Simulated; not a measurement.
# Structure relaxation of Li₃Ti

All numbers below come from DFT PBE, scalar-relativistic, plane waves, PAW. Cutoff 420 eV, Γ-centred k mesh, Gaussian smearing, no spin polarisation in the final step.

The start puts Li₃Ti on the A15 structure type (Pm-3n, No. 223), with Ti in place of Si, Li in place of Cr, at a guessed volume.

```yaml
crystal:
  lattice:
    - [4.72475, 0.00000, 0.00000]
    - [0.00000, 4.72475, 0.00000]
    - [0.00000, 0.00000, 4.72475]
  atoms:
    - { symbol: Li, position: [0.00000, 0.50000, 0.25000] }
    - { symbol: Li, position: [0.00000, 0.50000, 0.75000] }
    - { symbol: Li, position: [0.25000, 0.00000, 0.50000] }
    - { symbol: Li, position: [0.75000, 0.00000, 0.50000] }
    - { symbol: Li, position: [0.50000, 0.75000, 0.00000] }
    - { symbol: Li, position: [0.50000, 0.25000, 0.00000] }
    - { symbol: Ti, position: [0.00000, 0.00000, 0.00000] }
    - { symbol: Ti, position: [0.50000, 0.50000, 0.50000] }
```

Cell and atoms relax at zero pressure; the relaxation can't lower the symmetry of the start. After a coarse first stage the cell is made exact in the group found at 0.06 Å.

Energies over the elements count from the elements' standard structures at the same level, with no empirical corrections.

(1) Which crystal results?

(2) What are its volume, energy, density and gap?

## Answers

(1) It keeps Pm-3n (No. 223). The result has the A15 structure. Conventional cell: a = 5.188 Å. Li has 2 Li at 2.59 Å, 4 Ti at 2.90 Å and 8 Li at 3.18 Å; Ti is coordinated by 12 Li at 2.90 Å.

```xyz
8
Lattice="5.1885 0.0000 0.0000 0.0000 5.1885 0.0000 0.0000 0.0000 5.1885" Properties=species:S:1:pos:R:3 pbc="T T T"
Li    0.0000    2.5942    1.2971
Li    0.0000    2.5942    3.8914
Li    1.2971    0.0000    2.5942
Li    3.8914    0.0000    2.5942
Li    2.5942    3.8914    0.0000
Li    2.5942    1.2971    0.0000
Ti    0.0000    0.0000    0.0000
Ti    2.5942    2.5942    2.5942
```

(2) The volume per atom is 17.46 Å³ and the density is 1.63 g/cm³. The energy over the elements is 0.53 eV/atom. The gap on the 8×8×8 mesh is 0 eV (a metal).

The final run used a 8×8×8 mesh on its 8-atom cell and 0.10 eV smearing. For metals, differences of a few meV/atom aren't resolved. A structure relaxed within its symmetry needn't be a true minimum. The steps took about 24 core-seconds in all.

Cost: 3 runs of about 0.4 core-minutes in all, on Intel Xeon 6975P-C (Granite Rapids) (shared hosts).